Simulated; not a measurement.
Input

```yaml
crystal:
  lattice:
    - [14.0, 0.0, 0.0]
    - [0.0, 14.4, 0.0]
    - [0.0, 0.0, 14.8]
  atoms:
    - { symbol: Pa, position: [0.5, 0.5, 0.5], spin: 1.0 }
  symmetry: { detect: false, time_reversal: true }
hamiltonian:
  xc: r2scan
  pseudopotentials:
    kind: paw
    paw:
      Pa: "pseudopotentials/Pa.paw"
basis:
  ecutwfc: 500
  fft_grid_basis: typed
kpoints:
  mp_grid: { grid: [1, 1, 1], shift: [0, 0, 0] }
magnetization:
  spin_polarized: true
scf:
  occupations: { method: fermi_dirac, width: 0.01 }
output:
  write_density: true
  write_potential: true
  elf: true
  volumetric_format: npy
```

and its output:

```
Warning: where an SCF of this run starts from atoms to list the orders of its open shells, Pa (site 0, from 0) starts with 1.24 μB on its 5f shell, in the place of the 1.00 μB that the deck gives it: an open f shell starts with all that it can hold by Hund's first rule. To start from spheres of the given moment, type scf.initial_density.shell_occupations: []
band count auto-derived: 16 (N_el = 13.0; filled up to band 7; 11 by the electrons, moments and atoms)
Engine: dft, x86_64-unknown-linux-gnu
Pseudopotentials: kind: paw
Pseudopotential: Pa, paw, valence charge 13, recommended cutoff 500 eV (meta_gga) 
Functional definition: r2SCAN
  parameter k0 = 0.174
  parameter k1 = 0.065
  parameter a1 = 4.9479
  exchange = r2scan_x(k0 = k0, k1 = k1, a1 = a1)
  correlation = r2scan_c
Crystal: 1 atoms, lattice volume = 2983.680 Å³
Basis set: ecut = 500 eV, 75747 PW (Γ), exchange–correlation on 432×432×432 points (64 copies of the dense FFT grid, shifted against one another)
Bands: 16, of which v1, the nominal top of the filled ones, is band 7 counted from 1 (6 counted from 0)
Symmetry: 1 space group operations
k-points: 1
Non-local potential: Pa, projectors of the file, l = 0: 3, l = 1: 2, l = 2: 2, l = 3: 3
PAW form: soft (Blöchl's): semilocal exchange-correlation on the pseudo side does not see the compensation charge
PAW frozen core: Pa, regenerated for the run's functional (the file was generated under x = pbe(κ = 0.804, μ = 0.2195149727645171), c = pbe(β = 0.06672455060314922))
PAW one-centre angular grid: Pa, 2702 points (default); XC on 160 Gauss nodes
Initial density: superposition of atomic densities (neutral atoms: chi_scale 0, normalization atom)
Starting moments: Σ|m| = 1 μB on 1 of 1 site
Initial wavefunctions: pseudopotential atomic-orbital guess
Functional: x = r2scan, c = r2scan; τ floored in thin density (d = 2e-4 eV/Å³)
iter 1 solved again at ethr=3.27e-4 eV; its pass at ethr=3.10e-3 eV (dr2=4.26e-2 eV) is discarded
SCF iter   1: F=—  HF=-13648.428668 eV  |F-HF|=—  |Δ(HF+E_count)|=         —  Δρ=2.85e-3 (↑2.85e-3 ↓2.51e-3)  dr2=4.03e-2  dr2_τ=1.26e-2  dr2_m=1.89e-1  M=3.000 μB ∫|m|=3.000 μB  β_m=0.30  ethr=3.27e-4  ⟨swp⟩=6.0  Hψ=499  notcnv=0
Mixer restart at iter 1: flushing history
automatic band count: the SCF goes on with 25 bands, as 16 were too few: the levels above may hold too much charge
spin=Collinear: Resta preconditioning applied to the charge; magnetization (m = ρ↑ − ρ↓) channel mixes plain (no charge-response kernel on spin).
...
SCF iter  23: F=—  HF=-13651.191287 eV  |F-HF|=—  |Δ(HF+E_count)|=   3.17e-4  Δρ=4.31e-5 (↑4.31e-5 ↓2.33e-5)  dr2=5.39e-5  dr2_τ=5.95e-7  dr2_m=4.47e-6  M=3.000 μB ∫|m|=3.734 μB  β_m=1.00  ethr=5.98e-7  ⟨swp⟩=3.0  Hψ=83  notcnv=0  defer=21  κ⁻¹=6.1e-4(r=8)
SCF iter  24: F=—  HF=-13651.191762 eV  |F-HF|=—  |Δ(HF+E_count)|=   4.74e-4  Δρ=2.96e-5 (↑2.96e-5 ↓1.73e-5)  dr2=2.71e-5  dr2_τ=3.36e-7  dr2_m=2.64e-6  M=3.000 μB ∫|m|=3.732 μB  β_m=1.00  ethr=4.15e-7  ⟨swp⟩=3.5  Hψ=101  notcnv=0  defer=21  κ⁻¹=4.9e-4(r=8)
SCF iter  25: F=—  HF=-13651.191915 eV  |F-HF|=—  |Δ(HF+E_count)|=   1.53e-4  Δρ=2.39e-5 (↑2.39e-5 ↓1.31e-5)  dr2=1.75e-5  dr2_τ=1.44e-7  dr2_m=1.44e-6  M=3.000 μB ∫|m|=3.730 μB  β_m=1.00  ethr=2.08e-7  ⟨swp⟩=3.5  Hψ=86  notcnv=0  defer=21  κ⁻¹=5.9e-4(r=8)
SCF iter  26: F=—  HF=-13651.192002 eV  |F-HF|=—  |Δ(HF+E_count)|=   8.74e-5  Δρ=2.16e-5 (↑2.16e-5 ↓1.17e-5)  dr2=1.57e-5  dr2_τ=1.15e-7  dr2_m=1.28e-6  M=3.000 μB ∫|m|=3.730 μB  β_m=1.00  ethr=1.35e-7  ⟨swp⟩=2.0  Hψ=79  notcnv=0  defer=21  κ⁻¹=3.8e-4(r=8)
SCF iter  27: F=—  HF=-13651.192067 eV  |F-HF|=—  |Δ(HF+E_count)|=   6.48e-5  Δρ=2.00e-5 (↑2.00e-5 ↓1.12e-5)  dr2=1.45e-5  dr2_τ=8.55e-8  dr2_m=1.14e-6  M=3.000 μB ∫|m|=3.729 μB  β_m=1.00  ethr=1.21e-7  ⟨swp⟩=2.0  Hψ=77  notcnv=0  defer=21  κ⁻¹=6.2e-4(r=8)
SCF iter  28: F=—  HF=-13651.192144 eV  |F-HF|=—  |Δ(HF+E_count)|=   7.62e-5  Δρ=1.83e-5 (↑1.83e-5 ↓1.06e-5)  dr2=1.36e-5  dr2_τ=6.63e-8  dr2_m=1.06e-6  M=3.000 μB ∫|m|=3.729 μB  β_m=1.00  ethr=1.11e-7  ⟨swp⟩=2.0  Hψ=79  notcnv=0  defer=21  κ⁻¹=2.8e-4(r=8)
SCF iter  29: F=—  HF=-13651.192182 eV  |F-HF|=—  |Δ(HF+E_count)|=   3.82e-5  Δρ=1.78e-5 (↑1.78e-5 ↓1.03e-5)  dr2=1.35e-5  dr2_τ=5.73e-8  dr2_m=1.05e-6  M=3.000 μB ∫|m|=3.729 μB  β_m=1.00  ethr=1.05e-7  ⟨swp⟩=2.0  Hψ=74  notcnv=0  defer=21  κ⁻¹=1.0e-3(r=8)
SCF iter  30: F=—  HF=-13651.192219 eV  |F-HF|=—  |Δ(HF+E_count)|=   3.76e-5  Δρ=1.76e-5 (↑1.76e-5 ↓1.01e-5)  dr2=1.34e-5  dr2_τ=5.36e-8  dr2_m=1.08e-6  M=3.000 μB ∫|m|=3.729 μB  β_m=1.00  ethr=1.04e-7  ⟨swp⟩=2.0  Hψ=74  notcnv=0  defer=21  κ⁻¹=2.6e-4(r=8)
SCF iter  31: F=—  HF=-13651.192225 eV  |F-HF|=—  |Δ(HF+E_count)|=   5.85e-6  Δρ=1.76e-5 (↑1.76e-5 ↓1.01e-5)  dr2=1.35e-5  dr2_τ=5.33e-8  dr2_m=1.07e-6  M=3.000 μB ∫|m|=3.729 μB  β_m=1.00  ethr=1.03e-7  ⟨swp⟩=1.5  Hψ=58  notcnv=0  defer=21  κ⁻¹=4.5e-5(r=8)
SCF iter  32: F=—  HF=-13651.192237 eV  |F-HF|=—  |Δ(HF+E_count)|=   1.14e-5  Δρ=1.77e-5 (↑1.77e-5 ↓1.01e-5)  dr2=1.34e-5  dr2_τ=5.61e-8  dr2_m=1.11e-6  M=3.000 μB ∫|m|=3.729 μB  β_m=1.00  ethr=1.03e-7  ⟨swp⟩=3.0  Hψ=82  notcnv=0  defer=21  κ⁻¹=5.9e-5(r=8)
SCF iter  33: F=—  HF=-13651.192294 eV  |F-HF|=—  |Δ(HF+E_count)|=   5.73e-5  Δρ=1.79e-5 (↑1.79e-5 ↓9.94e-6)  dr2=1.34e-5  dr2_τ=5.85e-8  dr2_m=1.16e-6  M=3.000 μB ∫|m|=3.729 μB  β_m=1.00  ethr=1.03e-7  ⟨swp⟩=4.0  Hψ=92  notcnv=0  defer=21  κ⁻¹=5.4e-4(r=8)
SCF iter  34: F=—  HF=-13651.192251 eV  |F-HF|=—  |Δ(HF+E_count)|=   4.25e-5  Δρ=1.81e-5 (↑1.81e-5 ↓1.01e-5)  dr2=1.35e-5  dr2_τ=5.92e-8  dr2_m=1.15e-6  M=3.000 μB ∫|m|=3.729 μB  β_m=1.00  ethr=1.03e-7  ⟨swp⟩=3.5  Hψ=78  notcnv=0  defer=21  κ⁻¹=7.2e-4(r=8)
SCF iter  35: F=—  HF=-13651.192290 eV  |F-HF|=—  |Δ(HF+E_count)|=   3.90e-5  Δρ=1.74e-5 (↑1.74e-5 ↓9.87e-6)  dr2=1.31e-5  dr2_τ=5.23e-8  dr2_m=1.14e-6  M=3.000 μB ∫|m|=3.729 μB  β_m=1.00  ethr=1.03e-7  ⟨swp⟩=3.5  Hψ=83  notcnv=0  defer=21  κ⁻¹=1.3e-3(r=8)
SCF iter  36: F=—  HF=-13651.192286 eV  |F-HF|=—  |Δ(HF+E_count)|=   4.24e-6  Δρ=1.72e-5 (↑1.72e-5 ↓9.90e-6)  dr2=1.30e-5  dr2_τ=5.38e-8  dr2_m=1.11e-6  M=3.000 μB ∫|m|=3.729 μB  β_m=1.00  ethr=1.01e-7  ⟨swp⟩=3.0  Hψ=74  notcnv=0  defer=21  κ⁻¹=9.5e-3(r=8)
SCF iter  37: F=—  HF=-13651.192242 eV  |F-HF|=—  |Δ(HF+E_count)|=   4.38e-5  Δρ=1.74e-5 (↑1.74e-5 ↓9.97e-6)  dr2=1.31e-5  dr2_τ=5.59e-8  dr2_m=1.09e-6  M=3.000 μB ∫|m|=3.729 μB  ethr=1.00e-7  ⟨swp⟩=22.5  Hψ=618  notcnv=0
Mixer restart at iter 37: flushing history
iteration 37: the SCF's residuals had fallen too slowly under its mixing. It goes on by minimising its free energy, and can end on another state than longer mixing would; under `scf.algorithm: density_mixing` no SCF does so, but by `scf.convergence.dm_fallback`
SCF iter  38: F=—  HF=-13651.192578 eV  |F-HF|=—  |Δ(HF+E_count)|=   3.36e-4  Δρ=1.62e-5 (↑1.62e-5 ↓8.24e-6)  dr2=2.59e-6  dr2_τ=1.23e-7  dr2_m=3.21e-6  M=3.000 μB ∫|m|=3.730 μB  ethr=1.00e-7  ⟨swp⟩=15.5  Hψ=611  notcnv=0
```

The run was cut off at its time limit.

Run time: the run behind this was stopped at its time limit after 20 min of wall time on 4 threads of Intel Xeon Platinum 8259CL (Skylake/Cascade Lake). The command was `dft run input.yaml --threads 4 --pin off --max-ram 10240MiB --backend cpu --events-out ev --progress --plain --runs-dir out`. The host was shared, and the program was a development build.
